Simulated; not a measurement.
# LiBr: a single-point run

The task is a single-point run on LiBr. The structure is shown as the input types it. The cell is built on a prototype (wurtzite) and needn't be the phase found in nature.

Method: density functional or hybrid calculation with the settings of its input, plane waves (as first typed).

3 further runs of the same task are left out: 1 for a known fault of the program, 2 that didn't finish.

## 1. The structure to begin with

It takes space group P6_3mc (No. 186, hexagonal). The conventional cell has a = 4.158 Å, b = 4.158 Å, c = 6.687 Å, α = 90.00°, β = 90.00°, γ = 120.00°. Li (site symmetry 3m) has 4 Br at 2.53 to 2.54 Å as nearest neighbours. Around Br (site symmetry 3m) lie 4 Li at 2.53 to 2.54 Å.

Structure file:

```cif
data_structure
_symmetry_space_group_name_H-M 'P6_3mc'
_symmetry_Int_Tables_number 186
_cell_length_a 4.1577
_cell_length_b 4.1577
_cell_length_c 6.6867
_cell_angle_alpha 90.000
_cell_angle_beta 90.000
_cell_angle_gamma 120.000
_cell_volume 100.11
loop_
_atom_site_label
_atom_site_type_symbol
_atom_site_symmetry_multiplicity
_atom_site_Wyckoff_symbol
_atom_site_fract_x
_atom_site_fract_y
_atom_site_fract_z
_atom_site_occupancy
Li1 Li 2 b 0.33333 0.66667 0.99773 1
Br1 Br 2 b 0.33333 0.66667 0.37727 1
```

## 2. Input and run

Contents of input.yaml:

```yaml
crystal:
  lattice:
    - [4.1577479399, 0.0, 0.0]
    - [-2.0788739699, 3.6007153385, 0.0]
    - [0.0, 0.0, 6.6866727807]
  atoms:
    - { symbol: Li, position: [0.3333333333, 0.6666666667, -0.002269307] }
    - { symbol: Li, position: [0.6666666667, 0.3333333333, 0.497730693] }
    - { symbol: Br, position: [0.3333333333, 0.6666666667, 0.377269307] }
    - { symbol: Br, position: [0.6666666667, 0.3333333333, 0.877269307] }
kpoints:
  mp_grid: { grid: [6, 6, 4] }
hamiltonian:
  xc: r2scan
scf:
  occupations: { method: fixed }
  n_extra_bands: 5
  mixing: { beta: 0.005 }
  max_iter: 58
output:
  forces: true
  stress: true
  eigenvalues: true
```

Started as:

```
> dft run input.yaml --threads 4 --pin off --max-ram 3686MiB --backend cpu --events-out ev --progress --plain --runs-dir out
```

What happens when this is run?

The program finished normally. That alone doesn't make the input a sound one.

Look at the input: scf.mixing.beta is 0.005. What could go wrong: mixing too weak. Here it converged all the same; such a setting changes the road, not the converged state.

To check: delete scf.mixing.beta (the default then holds).

Cost: of two timed runs behind this (inputs of 4 atoms), the shorter took 2.3 s of wall time and the longer 3.1 s, on 4 threads (processor not recorded). Of these: r2SCAN single point, 2.3 s. The program was a development build.
